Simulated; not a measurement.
# Ta2O5: rattling a relaxed structure

The cell was found from a structure generator's guess, not taken from experiment.

The calculation used an electronic-structure code, DFT PBE, scalar-relativistic, plane waves, PAW. Cutoff 420 eV; k points 6×6×8 on the computed 7-atom cell (Γ-centred); Gaussian smearing, width 0.02 eV; no spin polarisation.

The cell below (7 atoms, space group P6/mmm (No. 191) when read loosely, Cmmm at 0.01 Å) is relaxed within its symmetry.

```cif
data_structure
_symmetry_space_group_name_H-M 'P 1'
_symmetry_Int_Tables_number 1
_cell_length_a 6.6174
_cell_length_b 6.6174
_cell_length_c 3.9010
_cell_angle_alpha 90.000
_cell_angle_beta 90.000
_cell_angle_gamma 119.931
_cell_volume 148.04
loop_
_atom_site_label
_atom_site_type_symbol
_atom_site_fract_x
_atom_site_fract_y
_atom_site_fract_z
_atom_site_occupancy
Ta1 Ta 0.33323 0.66677 0.50000 1
Ta2 Ta 0.66677 0.33323 0.50000 1
O1 O 0.33316 0.66684 0.00000 1
O2 O 0.00000 0.50000 0.50000 1
O3 O 0.50000 0.50000 0.50000 1
O4 O 0.50000 0.00000 0.50000 1
O5 O 0.66684 0.33316 0.00000 1
```

For the test it was strained at random (σ = 1.5 % a component), the atoms were moved at random (σ = 0.15 Å), and all was relaxed again on a coarse 4×2×2 mesh (in the run’s order of axes) with 0.10 eV smearing, with no symmetry imposed.

These runs have no spin–orbit coupling, which can matter for Ta.

Task: What happens?

Result: It doesn't return. The energy falls by 8 meV/atom on that mesh, the volume changes by -2.7 %, and the end has space group Amm2 (No. 38) at a loose tolerance. Relaxed again on a 6×6×6 mesh with 0.02 eV smearing, the new structure lies 6 meV/atom below the first (mesh in the axes of the run's cell; the cell below is made exact in the group named). Space group Amm2 (No. 38), orthorhombic, a = 3.665 Å, b = 12.403 Å, c = 5.768 Å. Around Ta lie 4 O at 1.83–1.94 Å and 1 O at 2.06 Å; O on a site of symmetry m is surrounded by 2 Ta at 1.94 Å; around O on a site of symmetry mm2 lie 2 Ta at 1.93 Å; around O on a second site of symmetry m lie 1 Ta at 1.83 Å and 1 Ta at 2.06 Å.

```
Ta O
1.0
     3.66522    0.00000    0.00000
     0.00000    6.20163    2.88409
     0.00000   -6.20163    2.88409
Ta O
2 5
Direct
  0.50000 0.35827 0.65949
  0.50000 0.65949 0.35827
  0.00000 0.26853 0.54117
  0.50000 0.59107 0.59107
  0.50000 0.00836 0.57132
  0.50000 0.57132 0.00836
  0.00000 0.54117 0.26853
```

Wall times with 7 atoms in the input, where recorded: PBE single point, 2.4 s; PBE cell relaxation (3 runs), 51 to 88 s each. They ran on one thread of Arm Neoverse V2. Launch command: `dft run input.yaml --threads 1 --pin off --max-ram 2560MiB --backend cpu --events-out ev --progress --plain --runs-dir out`. The times give a sense of scale, and aren't a controlled comparison. The hosts were shared with other jobs. The program was a development build.
